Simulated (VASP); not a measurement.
# C: parallel tempering

C, Fd-3m (no. 227), 32 atoms in the cell. PBE, parallel tempering; PAW potentials C (PBE set).

Ensemble: parallel tempering; Forces from: machine-learned force field; Force field trained on: 24 atoms, 3x3x2 mesh; Temperatures (K): 400, 420, 441, 463; Steps between swap attempts: 20.

## Input

01/INCAR:
```
ML_LMLFF = .TRUE.
ML_MODE = run
ML_OUTBLOCK = 10
IBRION = 0
ISYM = 0
ISIF = 2
NSW = 20000
POTIM = 1.0
MDALGO = 3
LANGEVIN_GAMMA = 10
RANDOM_SEED = 242720 0 0
IMAGES = 4
LTEMPER = .TRUE.
NTEMPER = 20
TEBEG = 400
TEEND = 400
```

02/INCAR:
```
ML_LMLFF = .TRUE.
ML_MODE = run
ML_OUTBLOCK = 10
IBRION = 0
ISYM = 0
ISIF = 2
NSW = 20000
POTIM = 1.0
MDALGO = 3
LANGEVIN_GAMMA = 10
RANDOM_SEED = 242721 0 0
IMAGES = 4
LTEMPER = .TRUE.
NTEMPER = 20
TEBEG = 420
TEEND = 420
```

03/INCAR:
```
ML_LMLFF = .TRUE.
ML_MODE = run
ML_OUTBLOCK = 10
IBRION = 0
ISYM = 0
ISIF = 2
NSW = 20000
POTIM = 1.0
MDALGO = 3
LANGEVIN_GAMMA = 10
RANDOM_SEED = 242722 0 0
IMAGES = 4
LTEMPER = .TRUE.
NTEMPER = 20
TEBEG = 441
TEEND = 441
```

04/INCAR:
```
ML_LMLFF = .TRUE.
ML_MODE = run
ML_OUTBLOCK = 10
IBRION = 0
ISYM = 0
ISIF = 2
NSW = 20000
POTIM = 1.0
MDALGO = 3
LANGEVIN_GAMMA = 10
RANDOM_SEED = 242723 0 0
IMAGES = 4
LTEMPER = .TRUE.
NTEMPER = 20
TEBEG = 463
TEEND = 463
```

INCAR:
```
SYSTEM = C
IBRION = 0
IMAGES = 4
ISIF = 2
ISYM = 0
LANGEVIN_GAMMA = 10
LTEMPER = .True.
MDALGO = 3
ML_LMLFF = .True.
ML_MODE = run
ML_OUTBLOCK = 10
NSW = 20000
NTEMPER = 20
POTIM = 1.0
RANDOM_SEED = 242720 0 0
TEBEG = 400
TEEND = 400
```

KPOINTS:
```
k-points
0
Gamma
  1 1 1
```

01/POSCAR:
```
C
1.0
    0.0000000000      3.5667400000      3.5667400000
    3.5667400000      0.0000000000      3.5667400000
    7.1334800000      7.1334800000      0.0000000000
C
32
Direct
    0.3750000000      0.3750000000      0.1875000000
    0.3750000000      0.3750000000      0.4375000000
    0.3750000000      0.3750000000      0.6875000000
    0.3750000000      0.3750000000      0.9375000000
    0.3750000000      0.8750000000      0.1875000000
    0.3750000000      0.8750000000      0.4375000000
    0.3750000000      0.8750000000      0.6875000000
    0.3750000000      0.8750000000      0.9375000000
    0.8750000000      0.3750000000      0.1875000000
    0.8750000000      0.3750000000      0.4375000000
    0.8750000000      0.3750000000      0.6875000000
    0.8750000000      0.3750000000      0.9375000000
    0.8750000000      0.8750000000      0.1875000000
    0.8750000000      0.8750000000      0.4375000000
    0.8750000000      0.8750000000      0.6875000000
    0.8750000000      0.8750000000      0.9375000000
    0.2500000000      0.2500000000      0.1250000000
    0.2500000000      0.2500000000      0.3750000000
    0.2500000000      0.2500000000      0.6250000000
    0.2500000000      0.2500000000      0.8750000000
    0.2500000000      0.7500000000      0.1250000000
    0.2500000000      0.7500000000      0.3750000000
    0.2500000000      0.7500000000      0.6250000000
    0.2500000000      0.7500000000      0.8750000000
    0.7500000000      0.2500000000      0.1250000000
    0.7500000000      0.2500000000      0.3750000000
    0.7500000000      0.2500000000      0.6250000000
    0.7500000000      0.2500000000      0.8750000000
    0.7500000000      0.7500000000      0.1250000000
    0.7500000000      0.7500000000      0.3750000000
    0.7500000000      0.7500000000      0.6250000000
    0.7500000000      0.7500000000      0.8750000000
```

02/POSCAR:
```
C
1.0
    0.0000000000      3.5667400000      3.5667400000
    3.5667400000      0.0000000000      3.5667400000
    7.1334800000      7.1334800000      0.0000000000
C
32
Direct
    0.3750000000      0.3750000000      0.1875000000
    0.3750000000      0.3750000000      0.4375000000
    0.3750000000      0.3750000000      0.6875000000
    0.3750000000      0.3750000000      0.9375000000
    0.3750000000      0.8750000000      0.1875000000
    0.3750000000      0.8750000000      0.4375000000
    0.3750000000      0.8750000000      0.6875000000
    0.3750000000      0.8750000000      0.9375000000
    0.8750000000      0.3750000000      0.1875000000
    0.8750000000      0.3750000000      0.4375000000
    0.8750000000      0.3750000000      0.6875000000
    0.8750000000      0.3750000000      0.9375000000
    0.8750000000      0.8750000000      0.1875000000
    0.8750000000      0.8750000000      0.4375000000
    0.8750000000      0.8750000000      0.6875000000
    0.8750000000      0.8750000000      0.9375000000
    0.2500000000      0.2500000000      0.1250000000
    0.2500000000      0.2500000000      0.3750000000
    0.2500000000      0.2500000000      0.6250000000
    0.2500000000      0.2500000000      0.8750000000
    0.2500000000      0.7500000000      0.1250000000
    0.2500000000      0.7500000000      0.3750000000
    0.2500000000      0.7500000000      0.6250000000
    0.2500000000      0.7500000000      0.8750000000
    0.7500000000      0.2500000000      0.1250000000
    0.7500000000      0.2500000000      0.3750000000
    0.7500000000      0.2500000000      0.6250000000
    0.7500000000      0.2500000000      0.8750000000
    0.7500000000      0.7500000000      0.1250000000
    0.7500000000      0.7500000000      0.3750000000
    0.7500000000      0.7500000000      0.6250000000
    0.7500000000      0.7500000000      0.8750000000
```

03/POSCAR:
```
C
1.0
    0.0000000000      3.5667400000      3.5667400000
    3.5667400000      0.0000000000      3.5667400000
    7.1334800000      7.1334800000      0.0000000000
C
32
Direct
    0.3750000000      0.3750000000      0.1875000000
    0.3750000000      0.3750000000      0.4375000000
    0.3750000000      0.3750000000      0.6875000000
    0.3750000000      0.3750000000      0.9375000000
    0.3750000000      0.8750000000      0.1875000000
    0.3750000000      0.8750000000      0.4375000000
    0.3750000000      0.8750000000      0.6875000000
    0.3750000000      0.8750000000      0.9375000000
    0.8750000000      0.3750000000      0.1875000000
    0.8750000000      0.3750000000      0.4375000000
    0.8750000000      0.3750000000      0.6875000000
    0.8750000000      0.3750000000      0.9375000000
    0.8750000000      0.8750000000      0.1875000000
    0.8750000000      0.8750000000      0.4375000000
    0.8750000000      0.8750000000      0.6875000000
    0.8750000000      0.8750000000      0.9375000000
    0.2500000000      0.2500000000      0.1250000000
    0.2500000000      0.2500000000      0.3750000000
    0.2500000000      0.2500000000      0.6250000000
    0.2500000000      0.2500000000      0.8750000000
    0.2500000000      0.7500000000      0.1250000000
    0.2500000000      0.7500000000      0.3750000000
    0.2500000000      0.7500000000      0.6250000000
    0.2500000000      0.7500000000      0.8750000000
    0.7500000000      0.2500000000      0.1250000000
    0.7500000000      0.2500000000      0.3750000000
    0.7500000000      0.2500000000      0.6250000000
    0.7500000000      0.2500000000      0.8750000000
    0.7500000000      0.7500000000      0.1250000000
    0.7500000000      0.7500000000      0.3750000000
    0.7500000000      0.7500000000      0.6250000000
    0.7500000000      0.7500000000      0.8750000000
```

04/POSCAR:
```
C
1.0
    0.0000000000      3.5667400000      3.5667400000
    3.5667400000      0.0000000000      3.5667400000
    7.1334800000      7.1334800000      0.0000000000
C
32
Direct
    0.3750000000      0.3750000000      0.1875000000
    0.3750000000      0.3750000000      0.4375000000
    0.3750000000      0.3750000000      0.6875000000
    0.3750000000      0.3750000000      0.9375000000
    0.3750000000      0.8750000000      0.1875000000
    0.3750000000      0.8750000000      0.4375000000
    0.3750000000      0.8750000000      0.6875000000
    0.3750000000      0.8750000000      0.9375000000
    0.8750000000      0.3750000000      0.1875000000
    0.8750000000      0.3750000000      0.4375000000
    0.8750000000      0.3750000000      0.6875000000
    0.8750000000      0.3750000000      0.9375000000
    0.8750000000      0.8750000000      0.1875000000
    0.8750000000      0.8750000000      0.4375000000
    0.8750000000      0.8750000000      0.6875000000
    0.8750000000      0.8750000000      0.9375000000
    0.2500000000      0.2500000000      0.1250000000
    0.2500000000      0.2500000000      0.3750000000
    0.2500000000      0.2500000000      0.6250000000
    0.2500000000      0.2500000000      0.8750000000
    0.2500000000      0.7500000000      0.1250000000
    0.2500000000      0.7500000000      0.3750000000
    0.2500000000      0.7500000000      0.6250000000
    0.2500000000      0.7500000000      0.8750000000
    0.7500000000      0.2500000000      0.1250000000
    0.7500000000      0.2500000000      0.3750000000
    0.7500000000      0.2500000000      0.6250000000
    0.7500000000      0.2500000000      0.8750000000
    0.7500000000      0.7500000000      0.1250000000
    0.7500000000      0.7500000000      0.3750000000
    0.7500000000      0.7500000000      0.6250000000
    0.7500000000      0.7500000000      0.8750000000
```

Commands:
```
cat potpaw_PBE.64/C/POTCAR > POTCAR
cp ../ML_FF ML_FF
cp ../ML_FF 01/ML_FF
cp ../ML_FF 02/ML_FF
cp ../ML_FF 03/ML_FF
cp ../ML_FF 04/ML_FF
mpirun -np 8 vasp_std > vasp.out
```

## Result

Mean potential energy by target temperature, over all images (they swap their temperatures):

| Target temperature (K) | Mean potential energy (eV/atom) |
|---|---|
| 400 | -9.0383 |
| 420 | -9.0355 |
| 441 | -9.0327 |
| 463 | -9.0306 |

01/OSZICAR:
```
10 T=   106. E= -.28879204E+03 F= -.28922886E+03 E0= -.28922886E+03  EK= 0.43681E+00 SP= 0.00E+00 SK= 0.00E+00
     20 T=   283. E= -.28856839E+03 F= -.28973936E+03 E0= -.28973936E+03  EK= 0.11710E+01 SP= 0.00E+00 SK= 0.00E+00
[... electronic steps left out from here on, one line in 133 kept ...]
     30 T=   318. E= -.28859102E+03 F= -.28990749E+03 E0= -.28990749E+03  EK= 0.13165E+01 SP= 0.00E+00 SK= 0.00E+00
   1460 T=   405. E= -.28698601E+03 F= -.28866295E+03 E0= -.28866295E+03  EK= 0.16769E+01 SP= 0.00E+00 SK= 0.00E+00
   2880 T=   426. E= -.28715429E+03 F= -.28891814E+03 E0= -.28891814E+03  EK= 0.17638E+01 SP= 0.00E+00 SK= 0.00E+00
   4310 T=   417. E= -.28743998E+03 F= -.28916282E+03 E0= -.28916282E+03  EK= 0.17228E+01 SP= 0.00E+00 SK= 0.00E+00
   5730 T=   388. E= -.28750216E+03 F= -.28910763E+03 E0= -.28910763E+03  EK= 0.16055E+01 SP= 0.00E+00 SK= 0.00E+00
   7160 T=   402. E= -.28684507E+03 F= -.28850734E+03 E0= -.28850734E+03  EK= 0.16623E+01 SP= 0.00E+00 SK= 0.00E+00
   8580 T=   274. E= -.28820308E+03 F= -.28933671E+03 E0= -.28933671E+03  EK= 0.11336E+01 SP= 0.00E+00 SK= 0.00E+00
  10010 T=   406. E= -.28766206E+03 F= -.28934233E+03 E0= -.28934233E+03  EK= 0.16803E+01 SP= 0.00E+00 SK= 0.00E+00
  11440 T=   438. E= -.28775188E+03 F= -.28956241E+03 E0= -.28956241E+03  EK= 0.18105E+01 SP= 0.00E+00 SK= 0.00E+00
  12860 T=   395. E= -.28788807E+03 F= -.28952062E+03 E0= -.28952062E+03  EK= 0.16326E+01 SP= 0.00E+00 SK= 0.00E+00
  14290 T=   403. E= -.28761250E+03 F= -.28927981E+03 E0= -.28927981E+03  EK= 0.16673E+01 SP= 0.00E+00 SK= 0.00E+00
  15710 T=   397. E= -.28781685E+03 F= -.28946016E+03 E0= -.28946016E+03  EK= 0.16433E+01 SP= 0.00E+00 SK= 0.00E+00
  17140 T=   320. E= -.28803890E+03 F= -.28936189E+03 E0= -.28936189E+03  EK= 0.13230E+01 SP= 0.00E+00 SK= 0.00E+00
  18560 T=   547. E= -.28712847E+03 F= -.28938931E+03 E0= -.28938931E+03  EK= 0.22608E+01 SP= 0.00E+00 SK= 0.00E+00
  19990 T=   289. E= -.28802582E+03 F= -.28922318E+03 E0= -.28922318E+03  EK= 0.11974E+01 SP= 0.00E+00 SK= 0.00E+00
  20000 T=   317. E= -.28807751E+03 F= -.28938976E+03 E0= -.28938976E+03  EK= 0.13123E+01 SP= 0.00E+00 SK= 0.00E+00
```

Limits: the forces come from a machine-learned force field (ML_FF) trained on 24 atoms, 3x3x2 mesh in a run that isn't shown, not from a calculation at each step; the cell is only 4.1 Å across, so each atom moves in step with near copies of itself.

VASP 6.6.1 took 164 s on 8 cores (Intel Xeon Platinum 8375C @ 2.90GHz (Ice Lake)), a shared host.
